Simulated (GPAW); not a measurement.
Runs of GPAW 26.7.0 on CsRe. The structure is cubic, space group F-43m (No. 216). The conventional cell has a = 6.845 Å, b = 6.845 Å, c = 6.845 Å, α = 90.00°, β = 90.00°, γ = 90.00°. Cs (site symmetry -43m) has 4 Re at 2.96 Å as nearest neighbours. Around Re (site symmetry -43m) lie 4 Cs at 2.96 Å. The cell was built by a generator and needn't be a form met in nature.

```tsv
task	level	potentials or basis	eigensolver	band path	band points	pressure (GPa)
band structure	BLYP	PAW data sets generated in the run's folder for this functional, pw	davidson	GXWKGLUWLK,UX	80	2.0
band structure	PBEsol	PAW data sets generated in the run's folder for this functional, pw	-	GXWKGLUWLK,UX	80	(a)
band structure	r2SCAN	GPAW PAW data sets (gpaw-data 1.2.1), pw	-	GXWKGLUWLK,UX	80	-1.5
band structure	RPBE	the program's PAW data sets (release 1.2.1) made for this functional, pw	-	GXWKGLUWLK,UX	80	0.2
single point	PBE	GPAW PAW data sets (gpaw-data 1.2.1), pw	-	-	-	(b)
```

Alike in all rows: no spin polarisation; cell as given; k mesh 7 × 7 × 7; cutoff (eV) 600; smearing fermi-dirac 0.05 eV.

Q: Estimate the missing entries.

A: (a) -3.2; (b) -1.1.

Caveats: the PAW data sets were made with another functional, which shifts forces and pressure a little (some runs); the density grid can change from cell to cell, which puts small steps into energies and stress (some runs).

Wall-clock times with 2 atoms in the input: PBE single point, 23 s; RPBE band structure, 1.7 min; PBEsol band structure, 1.7 min; BLYP band structure, 1.9 min; r2SCAN band structure, 5.4 min. They ran on one thread of Arm Neoverse V2. This isn't a like-for-like benchmark. The hosts were shared, so the times are rough.
